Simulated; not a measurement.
## Pd, simple cubic: geometry optimisation

Theory: DFT, PBE, plane waves (420 eV) with PAW, scalar-relativistic.

k-point mesh 11×11×11, Fermi-Dirac smearing 0.05 eV, starting moments 0.50, -0.50 μB. Cell and atoms relax.

Starting structure:

```yaml
crystal:
  lattice:
    - [0.0, 2.5140960172, 2.5140960172]
    - [2.5140960172, 0.0, 2.5140960172]
    - [2.5140960172, 2.5140960172, 0.0]
  atoms:
    - { symbol: Pd, position: [0.0, 0.0, 0.0], spin: 0.5 }
    - { symbol: Pd, position: [0.5, 0.5, 0.5], spin: -0.5 }
hamiltonian:
  xc: pbe
  pseudopotentials:
    kind: paw
    paw:
      Pd: "pseudopotentials/Pd.paw"
basis:
  ecutwfc: 420
  fft_grid_basis: typed
kpoints:
  mp_grid: { grid: [11, 11, 11], shift: [0, 0, 0] }
magnetization:
  spin_polarized: true
scf:
  occupations: { method: fermi_dirac, width: 0.05 }
relax:
  max_steps: 60
  f_tol: 0.01
  cell: {}
output:
  write_density: true
  write_potential: true
  elf: true
  volumetric_format: npy
```

**Question.** The pressure at the start is 19.2 GPa. By how much does the volume change?

**Answer.** From 15.89 to 17.84 Å³ per atom, 12.3 %. The final cell has a = 2.613 Å.

**Question.** How much energy does the relaxation gain?

**Answer.** 103.0 meV per atom.

**Question.** Which magnetic state does it end in?

**Answer.** non-magnetic.

The PBE relaxation behind this (2 atoms in its input) needed 24 s of wall time on one thread of Intel Xeon Platinum 8259CL (Skylake/Cascade Lake). Command: `dft run input.yaml --threads 1 --pin off --max-ram 3584MiB --backend cpu --events-out ev --progress --plain --runs-dir out`. The host was shared, so the time is rough. The program was a development build.
